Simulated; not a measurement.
# Structure search: one Na₂Fe₂S₃ candidate

Theory: DFT PBE, scalar-relativistic, plane waves, PAW. Cutoff 420 eV, Gaussian smearing, Γ-centred meshes. Cell and atoms relax first on a coarse mesh, the cell is then made exact in the group found at 0.06 to 0.08 Å, and last on a converged mesh; the steps can't lower the symmetry of their start. Collinear spin, starting moments Fe 4.0 (×2) μB.

The cell of Na₂Fe₂S₃ is invented: random cell by space group and Wyckoff sites (I4/mmm, No. 139). Its size is a rough estimate.

```
Na Fe S
1.0
    -2.75186    2.75186    4.38332
     2.75186   -2.75186    4.38332
     2.75186    2.75186   -4.38332
Na Fe S
2 2 3
Cartesian
  0.0000 2.7519 0.0000
  2.7519 0.0000 0.0000
  0.0000 0.0000 6.5766
  0.0000 0.0000 2.1901
  0.0000 0.0000 4.3833
  0.0000 2.7519 2.1917
  2.7519 0.0000 2.1917
```

Formation energies are uncorrected and refer to the elements' standard structures at the same level.

Q: Where does the relaxation end?

A: The symmetry stays I4/mmm (No. 139). The volume per atom grows by 7.9 %, from 19.0 to 20.5 Å³. The shortest distance goes from 2.19 Å (Na–S) to 2.30 Å (Fe–S). The ratio c/a of the conventional cell changes by a factor of 1.42. Conventional cell: a = 5.018 Å, c = 11.383 Å. Na has 2 S at 2.51 Å and 2 S at 2.85 Å; Fe is surrounded by 1 S at 2.30 Å and 4 S at 2.57 Å; around S on a site of symmetry 4/mmm lie 2 Fe at 2.30 Å and 4 Na at 2.51 Å; S on a site of symmetry -4m2 is surrounded by 4 Fe at 2.57 Å and 2 Na at 2.85 Å.

```
CELL_PARAMETERS angstrom
-2.50892 2.50892 5.69147
2.50892 -2.50892 5.69147
2.50892 2.50892 -5.69147
ATOMIC_POSITIONS crystal
Na 0.50000 0.00000 0.50000
Na 0.00000 0.50000 0.50000
Fe 0.70209 0.70209 0.00000
Fe 0.29791 0.29791 0.00000
S 0.50000 0.50000 0.00000
S 0.75000 0.25000 0.50000
S 0.25000 0.75000 0.50000
```

Q: Give its energy and gap.

A:

- Formation energy: −0.39 eV/atom
- Gap on the 10×10×10 mesh of the 7-atom cell: 0 eV (a metal)
- Net moment per atom: 1.09 μB
- Moment by site: Fe 3.2 (×2); S 0.2 (×3) μB

The last run used collinear spin and Gaussian smearing of 0.10 eV. No Hubbard U is applied to the 3d shell of Fe. The reference form of S is held partly by dispersion forces, which this level lacks. Another magnetic order may lie lower. Symmetry constrained the relaxation, so the result can be a saddle point. Another cell of the same search, in P-3m1, lies 26 meV/atom lower, so this cell isn't the stable form at this level. Site moments count only spheres around the atoms; the net moment includes the space between them.

Time and hardware: 3 of the runs behind this (PBE cell relaxation; inputs of 7 atoms) took 77 s to 8.3 min of wall time each, on one thread of Arm Neoverse V1. Launch command: `dft run input.yaml --threads 1 --pin off --max-ram 2560MiB --backend cpu --events-out ev --progress --plain --runs-dir out`. The hosts were shared, so the times are rough. The program was a development build.
